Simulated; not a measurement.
Is this Pd3PtS8 structure stable?

It was reached by relaxing an invented guess, and it needn't be the stable form of this composition.

Theory: DFT PBE, scalar-relativistic, plane waves, PAW. Settings of the last relaxation (12-atom cell): 420 eV, 12×12×2 k points, Gaussian smearing of 0.02 eV, no spin polarisation.

```
Pd Pt S
1.0
     3.56197    0.00000    0.00000
    -1.78099    3.08476    0.00000
     0.00000    0.00000   25.01863
Pd Pt S
3 1 8
Direct
  0.00000 0.00000 0.25174
  0.00000 0.00000 0.50000
  0.00000 0.00000 0.74826
  0.00000 0.00000 0.00000
  0.33333 0.66667 0.04939
  0.33333 0.66667 0.30111
  0.33333 0.66667 0.54938
  0.33333 0.66667 0.79764
  0.66667 0.33333 0.20236
  0.66667 0.33333 0.45062
  0.66667 0.33333 0.69889
  0.66667 0.33333 0.95061
```

Formation energies are uncorrected and refer to the elements' standard structures at the same level.

**Question.** These tests were run: energy against the elements; phonons on a 2×2×1 q mesh; elastic tensor. What do they show?

**Answer.**

```json
{"test": "energy against the elements", "result": "−0.230 eV/atom"}
{"test": "phonons on a 2×2×1 q mesh", "result": "no imaginary mode on the mesh"}
{"test": "elastic tensor", "result": "least eigenvalue 0 GPa"}
```

It fails none of these tests. Whether a mixture of other phases lies lower isn't tested here.

Weakly bound directions are ill-defined at this level, which has no dispersion term. These runs have no spin–orbit coupling, which can matter for Pt. The reference form of S is held partly by dispersion forces, which this level lacks. The run for the phonons used a 12×12×2 k mesh. The run for the elastic tensor used a 12×12×2 k mesh.

Wall times, where recorded: PBE single point (12 atoms), 2.3 s; PBE cell relaxation (12 atoms), 21 s; PBE elastic-constant run (12 atoms), 11 min; PBE phonon run, 30 min. They ran on 4 threads of Intel Xeon Platinum 8375C (Ice Lake). Launch command: `dft run input.yaml --threads 4 --pin off --max-ram 8192MiB --backend cpu --events-out ev --progress --plain --runs-dir out`. The times give a sense of scale, and aren't a controlled comparison. The hosts were shared, and the program was a development build.
